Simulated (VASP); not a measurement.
# Hf (Fmmm) in VASP: a series of runs

Runs on Hf. Level: PBE. Tasks: single point.

Program: VASP 6.6.1. These are calculated values, not measurements. Logs are shortened: lines on timing, memory, paths and dates and some standing lists are left out, and cuts for length are marked.

**1. Starting point**

The structure is orthorhombic, space group Fmmm (No. 69). Conventional cell: a = 3.436 Å, b = 5.952 Å, c = 9.369 Å, α = 90.00°, β = 90.00°, γ = 90.00°. Hf (site symmetry m2m) is surrounded by 3 Hf at 1.98 Å.

The cell was built by a generator and needn't be a form met in nature.

**2. Single point, PBE**

File INCAR:

```
PREC = Accurate
ENCUT = 520
EDIFF = 1E-6
ISMEAR = 0
SIGMA = 0.1
LREAL = False
LASPH = True
NELM = 100
ALGO = Normal
ISIF = 2
LWAVE = False
LCHARG = False
GGA = PE
NBANDS = 17
```

File KPOINTS:

```
regular mesh
0
Gamma
  6 6 6
```

File POSCAR:

```
Hf
1.0
    0.0000000000      2.9760554754      4.6844540346
    1.7181928180      0.0000000000      4.6844540346
    1.7181928180      2.9760554754      0.0000000000
Hf
2
Direct
    0.1666700000      0.8333300000      0.1666700000
    0.8333300000      0.1666700000      0.8333300000
```

Potentials or basis: VASP PAW PBE potentials, release 64 (Hf_pv).

Started as:

```console
$ cat potpaw_PBE.64/Hf_pv/POTCAR > POTCAR
$ mpirun -np 1 vasp_std > vasp.out
```

OUTCAR:

```text
PREC = Accurate
   ENCUT = 520
   EDIFF = 1E-6
   ISMEAR = 0
   LREAL = False
   LASPH = True
   NELM = 100
   ISIF = 2
   GGA = PE

 ion  position               nearest neighbor table
   1  0.167  0.833  0.167-   2 1.98   2 1.98   2 1.98
   2  0.833  0.167  0.833-   1 1.98   1 1.98   1 1.98

  LATTYP: Found a face centered orthorhombic cell.
 ALAT       =     3.4363856360
 B/A-ratio  =     1.7320846905
 C/A-ratio  =     2.7263843647

  Lattice vectors:

 A1 = (   0.0000000000,   2.9760554754,   4.6844540346)
 A2 = (   1.7181928180,   0.0000000000,   4.6844540346)
 A3 = (   1.7181928180,   2.9760554754,   0.0000000000)

Analysis of symmetry for initial positions (statically):
=====================================================================
 Subroutine PRICEL returns:
 Original cell was already a primitive cell.

 Routine SETGRP: Setting up the symmetry group for a
 face centered orthorhombic supercell.

 Subroutine GETGRP returns: Found  8 space group operations
 (whereof  8 operations were pure point group operations)
 out of a pool of  8 trial point group operations.

The static configuration has the point symmetry D_2h.

Analysis of symmetry for dynamics (positions and initial velocities):
=====================================================================
 Subroutine PRICEL returns:
 Original cell was already a primitive cell.

 Routine SETGRP: Setting up the symmetry group for a
 face centered orthorhombic supercell.

 Subroutine GETGRP returns: Found  8 space group operations
 (whereof  8 operations were pure point group operations)
 out of a pool of  8 trial point group operations.

The dynamic configuration has the point symmetry D_2h.

 Subroutine INISYM returns: Found  8 space group operations
 (whereof  8 operations are pure point group operations),
 and found     1 'primitive' translations

----------------------------------------------------------------------------------------

                                     Primitive cell

  volume of cell :      47.9073

  direct lattice vectors                    reciprocal lattice vectors
     0.000000000  2.976055475  4.684454035    -0.291003428  0.168007621  0.106736024
     1.718192818  0.000000000  4.684454035     0.291003428 -0.168007621  0.106736024
     1.718192818  2.976055475  0.000000000     0.291003428  0.168007621 -0.106736024
[... 82 lines left out ...]
   ENCUT  =  520.0 eV  38.22 Ry    6.18 a.u.  10.32  9.28  6.39*2*pi/ulx,y,z
   NELM   =    100;   NELMIN=  2; NELMDL= -5     # of ELM steps
   EDIFF  = 0.1E-05   stopping-criterion for ELM
   LREAL  =      F    real-space projection
   EDIFFG = 0.1E-04   stopping-criterion for IOM
   NSW    =      0    number of steps for IOM
   IBRION =     -1    ionic relax: 0-MD 1-quasi-New 2-CG
   NFREE  =      0    steps in history (QN), initial steepest desc. (CG)
   ISIF   =      2    stress and relaxation
   ISYM   =      2    0-nonsym 1-usesym 2-fastsym
   POTIM  = 0.5000    time-step for ionic-motion
   TEBEG  =    0.0;   TEEND  =   0.0 temperature during run
   PSTRESS=    0.0 pullay stress
   NELECT =      20.0000    total number of electrons
   NUPDOWN=      -1.0000    fix difference up-down
   EMIN   =  10.00;   EMAX   =-10.00  energy-range for DOS
   EFERMI =   0.00;   METHOD = LEGACY
   ISMEAR =     0;   SIGMA  =   0.10  broadening in eV -4-tet -1-fermi 0-gaus
   EFERMI_NEDOS =   21; number of points for ismear=-14 and -15
   IALGO  =     38    algorithm
   IMIX   =      4    mixing-type and parameters
     AMIX     =   0.40;   BMIX     =  1.00
     AMIX_MAG =   1.60;   BMIX_MAG =  1.00
  volume/ion in A,a.u.               =      23.95       161.65
  Fermi-wavevector in a.u.,A,eV,Ry     =   1.223538  2.312152 20.368543  1.497046
  Thomas-Fermi vector in A             =   2.358645
   LORBIT       =      0    0 simple, 1 ext, 2 COOP (PROOUT), +10 PAW based schemes
   GGA     = PE    functional components
   LHFCALC =     F    Hartree Fock is set to
   AEXX    =    0.0000 exact exchange contribution
   IVDW    =     0    specifies the selected vdW correction
   LEPSILON=     F    determine dielectric tensor
   LRPA    =     F    only Hartree local field effects (RPA)
 non-spin polarized calculation
 Gauss-broadening in eV      SIGMA  =   0.10
  energy-cutoff  :      520.00
  volume of cell :       47.91
 maximum number of plane-waves:      1312
 NGX is ok and might be reduce to    42
   NGX = 21   NGY = 19   NGZ = 13

 number of electron      20.0000001 magnetization

 Free energy of the ion-electron system (eV)
  ---------------------------------------------------
  ext. energy  EPLUGINS =         0.00000000
  ---------------------------------------------------
  free energy    TOTEN  =        -2.36895415 eV

  energy without entropy =       -2.33561872  energy(sigma->0) =       -2.35228643

 E-fermi :   2.9119     XC(G=0):  -9.8916

 val. band max:        2.9096014683   @ k =  -0.3333   0.1667   0.3333
 cond. band min:       2.9228876840   @ k =   0.3333  -0.1667   0.1667
 fundamental gap:      0.0132862157
 Fermi energy:         2.9118524195

 k-point     1 :       0.0000    0.0000    0.0000
  band No.  band energies     occupation
      1     -31.9814      2.00000
      2     -31.9813      2.00000
      3     -28.4467      2.00000
      4     -25.0035      2.00000
      5     -24.4588      2.00000
      6     -24.4565      2.00000
[... 457 lines left out ...]
      4     -25.2451      2.00000
      5     -24.7069      2.00000
      6     -24.0224      2.00000
[... 9 lines left out ...]
     16      10.5576      0.00000
     17      11.7161      0.00000

 [... further k-points ...]

------------------------ aborting loop because EDIFF is reached ----------------------------------------

  FORCE on cell =-STRESS in cart. coord.  units (eV):
  Direction    XX          YY          ZZ          XY          YZ          ZX
  --------------------------------------------------------------------------------------
  -------------------------------------------------------------------------------------
  Total       43.2196323     43.8363791     -2.3410882      0.0000000      0.0000000      0.0000000
  in kB     1445.4056603   1466.0316874    -78.2936347      0.0000000      0.0000000      0.0000000
  external PRESSURE =     944.3812377 kB  Pullay stress =       0.0000000 kB

 VOLUME and BASIS-vectors are now :
 -----------------------------------------------------------------------------
  energy-cutoff  :      520.00
  volume of cell :       47.91
      direct lattice vectors                 reciprocal lattice vectors
     0.000000000  2.976055475  4.684454035    -0.291003428  0.168007621  0.106736024
     1.718192818  0.000000000  4.684454035     0.291003428 -0.168007621  0.106736024
     1.718192818  2.976055475  0.000000000     0.291003428  0.168007621 -0.106736024

 POSITION                                       TOTAL-FORCE (eV/Angst)
 -----------------------------------------------------------------------------------
      1.71819      0.99204      4.68445         0.000000     -0.085980      0.000000
      1.71819      4.96007      4.68445         0.000000      0.085980      0.000000
 -----------------------------------------------------------------------------------
    total drift:                               -0.000000     -0.000000      0.000000

  FREE ENERGIE OF THE ION-ELECTRON SYSTEM (eV)
  ---------------------------------------------------
  free  energy   TOTEN  =        -2.3689541468 eV

  energy  without entropy=       -2.3356187230  energy(sigma->0) =       -2.35228643
```

stdout:

```text
POSCAR found type information on POSCAR Hf
 POSCAR found :  1 types and       2 ions
 scaLAPACK will be used
 LDA part: xc-table for (Slater+PW92), standard interpolation
 POSCAR, INCAR and KPOINTS ok, starting setup
 FFT: planning ... GRIDC
 FFT: planning ... GRID_SOFT
 FFT: planning ... GRID
 WAVECAR not read
 entering main loop
```

Wall time 30 s (1 thread of Intel Xeon 6975P-C (Granite Rapids), shared host); peak memory 0.21 GiB.

What came out:

```yaml
Free_energy: -2.3690 eV
Pressure: 94.4 GPa
Largest_force: 0.086 eV/Å
Band_gap_on_the_k_mesh: none (metal or under the smearing width)
```

Forces in eV/Å, atoms in the order of the input:
```
Hf   0.000 -0.086  0.000
Hf   0.000  0.086  0.000
```

Caveat: the k mesh is coarse (spacing up to 0.37 Å⁻¹), so the values aren't converged; the pressure on the cell as given is tens of GPa. Spin-orbit coupling is left out, which matters for the levels of Hf.

**3. Single point, PBE**

This run uses another cell than the first one, of 23.09 Å³/atom, 0.964 times its volume.

INCAR is that of step 2.

File KPOINTS:

```
Automatic mesh
0
Gamma
  6 6 6
```

File POSCAR:

```
Hf
1.0
    0.0000000000      5.4021829350      2.6881323365
    1.5902006581      0.0000000000      2.6881323365
    1.5902006581      5.4021829350      0.0000000000
Hf
2
Direct
    0.1353347135      0.8646652865      0.1353347135
    0.8646652865      0.1353347135      0.8646652865
```

Potentials or basis: VASP PAW PBE potentials, release 64 (Hf_pv).

Started as:

```console
$ cat potpaw_PBE.64/Hf_pv/POTCAR > POTCAR
$ mpirun -np 1 vasp_std > vasp.out
```

It took 20 s on 1 thread of Intel Xeon 6975P-C (Granite Rapids), shared host; peak memory 0.22 GiB.

Results (log left out):

| Quantity | Value |
| --- | --- |
| Free energy | -19.3402 eV |
| Pressure | -0.4 GPa |
| Largest force | 0.025 eV/Å |
| Band gap on the k mesh | none (metal or under the smearing width) |

Forces in eV/Å, atoms in the order of the input:
```
Hf   0.000  0.025  0.000
Hf   0.000 -0.025  0.000
```

Levels at points of the mesh, in eV from the Fermi level:
```
           k point  band 7  band 8  band 9  band 10  band 11  band 12  band 13  band 14
(0.00, 0.00, 0.00)   -6.94   -3.36   -0.49     0.54     1.40     1.97     1.97     2.42
(0.50, 0.00, 0.00)   -3.11   -2.61   -1.36    -0.87     0.60     1.84     2.81     4.26
(0.50, 0.50, 0.00)   -3.52   -2.82   -1.91     0.33     0.74     2.24     3.65     3.76
(0.50, 0.00, 0.50)   -5.47   -5.03   -1.20     1.04     1.17     2.20     2.27     2.44
(0.00, 0.50, 0.50)   -2.51   -2.22   -1.75    -1.30     0.59     0.99     3.49     4.52
```

Caveat: the k mesh is coarse (spacing up to 0.39 Å⁻¹), so the values aren't converged.
